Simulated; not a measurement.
## Structures of SbP3: which is lowest?

Plane-wave DFT with scalar-relativistic PAW potentials, cutoff 420 eV, Γ-centred meshes chosen by cell and gap, Gaussian smearing with energies taken to zero width. Every cell was relaxed (cell and atoms) in a run of its own, within the symmetry of its start. Functional: PBE.

Relaxed structures (starts from databases or built by putting these elements on another compound's sites):
A. Fm-3m, 4 atoms in the computed cell, a = 6.578 Å; sites (symmetry × multiplicity) Sb m-3m × 4, P -43m × 8 + m-3m × 4; start: built
B. Pm-3m, 4 atoms in the computed cell, a = 4.162 Å; sites (symmetry × multiplicity) Sb m-3m × 1, P 4/mm.m × 3; start: built

Problem. Rank them by energy. Could pressure change the order?

Solution.
| structure | group | E − E(lowest) (meV/atom) | V (Å³/atom) | gap on mesh (eV) |
| --- | --- | --- | --- | --- |
| A | Fm-3m | 0.0 | 17.79 | 0.00 |
| B | Pm-3m | 123 | 18.03 | 0.00 |

A is lowest, 123 meV/atom under B. The lowest is also the densest of these, so pressure wouldn't bring one of the others in at first order. Other structures may lie lower than all of these, and vibrations aren't counted.

Spin-orbit coupling is left out, which matters for the bands of heavy elements.

Of two timed runs behind this (PBE cell relaxation; inputs of 4 atoms), the shorter needed 14 s of wall time and the longer 22 s, on one thread of Arm Neoverse V2 or Intel Xeon Platinum 8375C (Ice Lake). Launch command: `dft run input.yaml --threads 1 --pin off --max-ram 2560MiB --backend cpu --events-out ev --progress --plain --runs-dir out`. The hosts were shared, and the program was a development build.
